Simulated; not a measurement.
# What a trial cell of Cs3Rb3B relaxes into

Method: DFT PBE, scalar-relativistic, plane waves, PAW. Cutoff 420 eV, Gaussian smearing, Γ-centred meshes. Cell and atoms relax first on a coarse mesh, the cell is then made exact in the group found at 0.06 to 0.08 Å, and last on a converged mesh; the steps can't lower the symmetry of their start. No spin polarisation.

The cell of Cs3Rb3B is invented: random cell by space group and Wyckoff sites (R-3m, No. 166). Lengths were set from tabulated atomic sizes, so they are only a guess.

```
CELL_PARAMETERS angstrom
3.82369 2.20761 6.65677
-3.82369 2.20761 6.65677
0.00000 -4.41522 6.65677
ATOMIC_POSITIONS crystal
Cs 0.50000 0.50000 0.00000
Cs 0.00000 0.50000 0.50000
Cs 0.50000 0.00000 0.50000
Rb 0.86761 0.86761 0.86761
Rb 0.13239 0.13239 0.13239
Rb 0.50000 0.50000 0.50000
B 0.00000 0.00000 0.00000
```

Formation energies are uncorrected and refer to the elements' standard structures at the same level.

Problem. Which structure results?

Solution. The symmetry stays R-3m (No. 166). The volume per atom grows by 63.4 %, from 48.2 to 78.7 Å³. The shortest distance goes from 2.64 Å (Rb–B) to 3.18 Å (Rb–B). The ratio c/a of the conventional cell changes by a factor of 1.16. Conventional cell: a = 8.582 Å, c = 25.911 Å. Around Cs lie 2 B at 4.29 Å, 4 Cs at 4.29 Å and 2 Rb at 4.98 Å; around Rb on a site of symmetry 3m lie 1 B at 3.18 Å and 3 Rb at 5.08 Å; around Rb on a site of symmetry -3m lie 6 Cs at 4.98 Å and 6 Rb at 5.08 Å; B is surrounded by 2 Rb at 3.18 Å and 6 Cs at 4.29 Å.

```cif
data_structure
_symmetry_space_group_name_H-M 'R-3m:H'
_symmetry_Int_Tables_number 166
_cell_length_a 8.5821
_cell_length_b 8.5821
_cell_length_c 25.9110
_cell_angle_alpha 90.000
_cell_angle_beta 90.000
_cell_angle_gamma 120.000
_cell_volume 1652.74
loop_
_atom_site_label
_atom_site_type_symbol
_atom_site_symmetry_multiplicity
_atom_site_Wyckoff_symbol
_atom_site_fract_x
_atom_site_fract_y
_atom_site_fract_z
_atom_site_occupancy
Cs1 Cs 9 e 0.50000 0.00000 0.00000 1
Rb1 Rb 6 c 0.00000 0.00000 0.87744 1
Rb2 Rb 3 b 0.66667 0.33333 0.83333 1
B1 B 3 a 0.00000 0.00000 0.00000 1
```

Problem. How does it come out in energy, and is it a metal?

Solution. The formation energy is +0.65 eV/atom and the gap on the 6×6×6 mesh of the 7-atom cell is 0 eV (a metal).

A positive value: parting into the elements would lower its energy.

The last run used Gaussian smearing of 0.10 eV. The cell is a metal run without spin; a magnetic state may lie lower. Symmetry constrained the relaxation, so the result can be a saddle point. Another cell of the same search, in P1, lies 138 meV/atom lower, so this cell isn't the stable form at this level.

Run times: 3 of the runs behind this (PBE cell relaxation; inputs of 7 atoms) took 53 s to 10 min of wall time each, on one thread of Arm Neoverse V1. Launch command: `dft run input.yaml --threads 1 --pin off --max-ram 2560MiB --backend cpu --events-out ev --progress --plain --runs-dir out`. The hosts were shared with other jobs. The program was a development build.
